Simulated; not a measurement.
Computed with DFT PBE, scalar-relativistic, plane waves, PAW. All cells share a 420 eV cutoff and Γ-centred k meshes spaced about 0.3 Å⁻¹ or finer (0.25 for metals, 2π included). No spin polarisation.

A search over trial structures of B₅Ru₃ gave this relaxed cell.

```cif
data_structure
_symmetry_space_group_name_H-M 'P-6m2'
_symmetry_Int_Tables_number 187
_cell_length_a 2.9229
_cell_length_b 2.9229
_cell_length_c 10.0276
_cell_angle_alpha 90.000
_cell_angle_beta 90.000
_cell_angle_gamma 120.000
_cell_volume 74.19
loop_
_atom_site_label
_atom_site_type_symbol
_atom_site_symmetry_multiplicity
_atom_site_Wyckoff_symbol
_atom_site_fract_x
_atom_site_fract_y
_atom_site_fract_z
_atom_site_occupancy
B1 B 2 g 0.00000 0.00000 0.64260 1
B2 B 2 h 0.33333 0.66667 0.72026 1
B3 B 1 c 0.33333 0.66667 0.00000 1
Ru1 Ru 2 g 0.00000 0.00000 0.14058 1
Ru2 Ru 1 d 0.33333 0.66667 0.50000 1
```

Question: Is this structure dynamically stable?

Answer: As far as tested, yes. The phonons on a 3×3×1 q mesh of the computed 8-atom cell show no imaginary mode. (Phonon run: 12×12×4 k mesh, Gaussian smearing of 0.10 eV.) After random moves of the atoms it relaxes back. The optical modes at Γ run from 149 to 701 cm⁻¹, and the highest mode on the mesh lies at 735 cm⁻¹. Around B on a site of symmetry 3m lie 3 B at 1.86 Å and 4 Ru at 2.17–2.21 Å; B on a second site of symmetry 3m is surrounded by 3 B at 1.86 Å and 4 Ru at 2.19–2.21 Å; B on a site of symmetry -6m2 has 6 Ru at 2.20 Å; around Ru on a site of symmetry 3m lie 7 B at 2.17–2.20 Å; 1 more site not described.

Phonons of metals hang on the k mesh and the smearing.

Wall-clock times, where recorded: PBE cell relaxation (8 atoms), 1.8 min on one thread; PBE phonon run, 15 min on 3 threads. They ran on Arm Neoverse V2. Launch command of the longer: `dft run input.yaml --threads 3 --pin off --max-ram 7680MiB --backend cpu --events-out ev --progress --plain --runs-dir out`. Each time covers all that its run computed. The hosts were shared, and the program was a development build.
